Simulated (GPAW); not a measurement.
Runs of GPAW 26.7.0 on InPd. Symmetry: Fm-3m, No. 225, cubic system. Conventional cell: a = 5.492 Å, b = 5.492 Å, c = 5.492 Å, α = 90.00°, β = 90.00°, γ = 90.00°. In (site symmetry m-3m) is surrounded by 6 Pd at 2.75 Å. Pd (site symmetry m-3m) is surrounded by 6 In at 2.75 Å. The cell was built by a generator and needn't be a form met in nature.

```tsv
task	level	spin	cell	k mesh	optimizer	fmax	max steps	convergence	band path	gap on the mesh (eV)	pressure (GPa)	relaxed volume (Å³/atom)
relaxation of cell and atoms	PBE	off	relaxed	8 × 8 × 8	BFGS	0.02 eV/Å	60	density=1e-05 forces=0.0001	-	none	0.0	20.65
band structure	PBE	off	as given	6 × 6 × 6	-	-	-	-	GXWKGLUWLK,UX	-	-0.3	-
relaxation of cell and atoms	r2SCAN+D3(BJ)	off	relaxed	8 × 8 × 8	BFGS	0.02 eV/Å	60	density=1e-05 forces=0.0001	-	none	0.0	(a)
relaxation of cell and atoms	PBE	off	relaxed	6 × 6 × 6	BFGS	0.02 eV/Å	60	density=1e-05 forces=0.0001	-	none	0.0	20.63
relaxation of cell and atoms	PBE	off	relaxed to 2 GPa	8 × 8 × 8	BFGS	0.02 eV/Å	60	density=1e-05 forces=0.0001	-	none	2.1	-
band structure	PBE	SOC, no magnetisation	as given	6 × 6 × 6	-	-	-	-	GXWKGLUWLK,UX	-	-0.3	-
relaxation of cell and atoms	PBE	off	relaxed to 20 GPa	8 × 8 × 8	BFGS	0.02 eV/Å	60	density=1e-05 forces=0.0001	-	none	20.0	-
relaxation of cell and atoms	PBE	off	relaxed to 5 GPa	8 × 8 × 8	BFGS	0.02 eV/Å	60	density=1e-05 forces=0.0001	-	none	5.0	-
```

Alike in all rows: potentials or basis GPAW PAW data sets (gpaw-data 1.2.1), pw; cutoff (eV) 600; smearing fermi-dirac 0.05 eV.

Q: Estimate the missing entries.

A: (a) 19.70.

Caveats: the real-space grid changes only in steps as the cell moves (some runs); spin-orbit coupling is left out, which moves the levels of the heavy elements (some runs); the PAW data sets were made with another functional, which shifts forces and pressure a little (some runs); pairwise dispersion overbinds metals, which lowers pressure and volume (some runs); spin-orbit coupling was added after a scalar SCF, so levels and gaps hold it while energy, forces, pressure and moments don't (some runs); this program's spin-orbit splittings come out too wide for heavy elements (some runs).

A k mesh can miss the band edges, and rows without SOC leave out spin-orbit coupling on In, Pd.

A gap of «none» marks a metal or a gap under the smearing width.

Wall-clock times with 2 atoms in the input: PBE cell relaxation (5 runs), 38 s to 1.8 min each on one thread of Arm Neoverse V1; PBE band structure (2 runs), 81 s each on one thread of Arm Neoverse V1; r2SCAN+D3(BJ) cell relaxation, 5.8 min on one thread of Arm Neoverse V2. Each time covers all that its run computed. The hosts were shared with other jobs, which can slow a run.
